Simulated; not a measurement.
All numbers below come from DFT PBE, scalar-relativistic, plane waves, PAW. Several structures of TiHg₃Sb₂ were relaxed, and the powder pattern of one of them was computed from 10° to 70° in 2θ (λ = 1.5406 Å; lines under 1 % are left out).

Cu Kα1 powder pattern (kinematic, no thermal factors).
2θ (°) (relative intensity): 12.62 (3), 19.08 (11), 22.95 (23), 25.40 (8), 27.11 (32), 30.01 (59), 31.96 (27), 37.49 (100), 38.51 (19), 38.72 (64), 43.32 (5), 43.51 (3), 45.49 (8), 46.88 (6), 47.73 (3), 51.05 (15), 52.17 (3), 55.76 (26), 55.92 (22), 56.06 (8), 59.49 (4), 61.23 (2), 62.37 (3), 63.22 (6), 64.77 (13), 65.87 (4), 66.83 (6), 69.28 (33), 69.95 (13)

**Question.** Which structure gives it?
A.

Space group P-4m2 (No. 115). a = 4.647 Å, b = 4.647 Å, c = 7.007 Å, α = 90.00°, β = 90.00°, γ = 90.00°
| atom | site | symmetry | x | y | z |
| --- | --- | --- | --- | --- | --- |
| Ti | 1a | -4m2 | 0.0000 | 0.0000 | 0.0000 |
| Hg | 1b | -4m2 | 0.5000 | 0.5000 | 0.0000 |
| Hg | 2g | 2mm. | 0.0000 | 0.5000 | 0.3181 |
| Sb | 2g | 2mm. | 0.0000 | 0.5000 | 0.7403 |

B.

Space group P6mm (No. 183). a = 5.028 Å, b = 5.028 Å, c = 12.574 Å, α = 90.00°, β = 90.00°, γ = 120.00°
```csv
atom,site,symmetry,x,y,z
Ti,1a,6mm,0.0000,0.0000,0.0027
Hg,1a,6mm,0.0000,0.0000,0.5511
Hg,1a,6mm,0.0000,0.0000,0.7817
Hg,1a,6mm,0.0000,0.0000,0.2216
Sb,2b,3m.,0.3333,0.6667,0.3820
```

C.

Space group P4mm (No. 99). a = 4.028 Å, b = 4.028 Å, c = 10.101 Å, α = 90.00°, β = 90.00°, γ = 90.00°
| atom | site | symmetry | x | y | z |
| --- | --- | --- | --- | --- | --- |
| Ti | 1a | 4mm | 0.0000 | 0.0000 | 0.6025 |
| Hg | 2c | 2mm. | 0.5000 | 0.0000 | 0.9945 |
| Hg | 1b | 4mm | 0.5000 | 0.5000 | 0.3974 |
| Sb | 1b | 4mm | 0.5000 | 0.5000 | 0.6844 |
| Sb | 1a | 4mm | 0.0000 | 0.0000 | 0.3267 |

D.

Space group P-3m1 (No. 164). a = 4.513 Å, b = 4.513 Å, c = 9.163 Å, α = 90.00°, β = 90.00°, γ = 120.00°
```csv
atom,site,symmetry,x,y,z
Ti,1a,-3m.,0.0000,0.0000,0.0000
Hg,1b,-3m.,0.0000,0.0000,0.5000
Hg,2d,3m.,0.3333,0.6667,0.1306
Sb,2d,3m.,0.3333,0.6667,0.7402
```

**Answer.** A. Its strongest line, at 2θ = 37.49°, has d = λ/(2 sin θ) = 2.397 Å and is the (1 1 2) reflection of the conventional P-4m2 cell with a = 4.647 Å, c = 7.007 Å. The others have their strongest lines at 20.4° (B); 32.6° (C); 30.0° (D).

The cells needn't be stable.
